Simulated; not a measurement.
BeTe, SrTe, BaTe: one prototype (rocksalt), with Be, Sr, Ba on the same site. Each was relaxed with r2SCAN in a PAW code, and the gaps are read on those cells (d direct, i indirect). The cells were built from prototypes, so some may not be known phases; spin polarisation is off.

```json
{"compound": "BeTe", "a (Å)": "5.366", "gap, PBE (eV)": "none (overlap 1.18)", "gap, r2SCAN (eV)": "none (overlap 1.09)", "G0W0@PBE gap (eV)": "–"}
{"compound": "SrTe", "a (Å)": "6.706", "gap, PBE (eV)": "1.77 i (Γ → X)", "gap, r2SCAN (eV)": "2.17 i (Γ → X)", "G0W0@PBE gap (eV)": "2.87 (224 empty bands, 120 eV, 4×4×4)"}
```
G0W0 gaps are PBE's gap plus the shift on the mesh. G0W0 here is at a finite number of bands, screening cutoff and k mesh, not at the basis limit.

Q: Fill in the row for BaTe.

A:

| compound | a (Å) | gap, PBE (eV) | gap, r2SCAN (eV) | G0W0@PBE gap (eV) |
| --- | --- | --- | --- | --- |
| BaTe | 7.065 | 1.65 i (Γ → X) | 2.00 i (Γ → X) | 2.65 (263 empty bands, 120 eV, 4×4×4) |

Ba has 6 Te at 3.53 Å; Te has 6 Ba at 3.53 Å.

No spin-orbit coupling is included; it can move band edges with weight on the heavy atoms by tenths of an eV.

Where bands overlap the cell is a metal at that level, and these k meshes limit energies, forces and stress.

Time and hardware: 14 timed runs behind this (inputs of 2 atoms) needed 1.2 to 33 s of wall time each (median 3.9 s), on 2 threads of Arm Neoverse V1 or Arm Neoverse V2 (where recorded). Among them: PBE band structure (3 runs), 1.2 to 2 s each; r2SCAN relaxation (3 runs), 5.1 to 6.6 s each. This isn't a like-for-like benchmark. Some hosts were shared with other jobs. The program was a development build.
